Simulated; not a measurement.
Theory: DFT PBE, scalar-relativistic, plane waves, PAW. All cells share a 420 eV cutoff and Γ-centred k meshes spaced at most about 0.3 Å⁻¹ (about 0.25 or finer for metals, 2π included). Spin is collinear in cells that carry moments; the others ran without spin or lost their moments.

All energies are static (0 K, no zero-point motion).

Two forms of Sc4Mo were relaxed alike.

A. (parallel moments up to 0.3 μB)

```yaml
crystal:
  lattice:
    - [3.22480, 0.00000, 0.00000]
    - [-1.61240, 2.79276, 0.00000]
    - [0.00000, 0.00000, 12.40886]
  atoms:
    - { symbol: Sc, position: [0.33333, 0.66667, 0.83066] }
    - { symbol: Sc, position: [0.66667, 0.33333, 0.16934] }
    - { symbol: Sc, position: [0.33333, 0.66667, 0.39622] }
    - { symbol: Sc, position: [0.66667, 0.33333, 0.60378] }
    - { symbol: Mo, position: [0.00000, 0.00000, 0.00000] }
```

B. (no moments)

```yaml
crystal:
  lattice:
    - [-3.17907, 3.17907, 3.17907]
    - [3.17907, -3.17907, 3.17907]
    - [3.17907, 3.17907, -3.17907]
  atoms:
    - { symbol: Sc, position: [0.50000, 0.50000, 0.50000] }
    - { symbol: Sc, position: [0.00000, 0.00000, 0.50000] }
    - { symbol: Sc, position: [0.00000, 0.50000, 0.00000] }
    - { symbol: Sc, position: [0.50000, 0.00000, 0.00000] }
    - { symbol: Mo, position: [0.00000, 0.00000, 0.00000] }
```

Problem. Which would you expect to be lower, and how large is the difference?

Solution. A is lower, by 0.37 eV/atom. A has space group P-3m1 (No. 164), 22.4 Å³/atom and no gap on its mesh; B has space group Im-3m (No. 229), 25.7 Å³/atom and no gap. Counting all near atoms (those within 1.25 times the shortest distance at each site; a plus sign parts nearer from farther groups; a slash parts the counts of unlike sites), A has Sc 12/3+9, Mo 6+6 and B has Sc 2+6, Mo 8. Their magnetic states differ too, which can make part of the margin. The denser one is the lower, and pressure would at first widen the difference. Even the lower one lies +0.19 eV/atom against the reference forms of the elements (uncorrected), so neither is stable at this level. In A, around Sc on its first site lie 3 Mo at 2.81 Å and 9 Sc at 3.22–3.38 Å; Sc on its second site is surrounded by 12 Sc at 3.18–3.38 Å; Mo has 6 Sc at 2.81 Å and 6 Mo at 3.22 Å. In B, Sc is surrounded by 2 Mo at 2.75 Å and 6 Sc at 3.18 Å; around Mo lie 8 Sc at 2.75 Å. Both come from invented guesses.

The magnetic state reached may not be the lowest. Cells relaxed within their symmetry can be saddle points. Some structure types and database cells were kept out of the candidates from the start, so a known form may be missing.
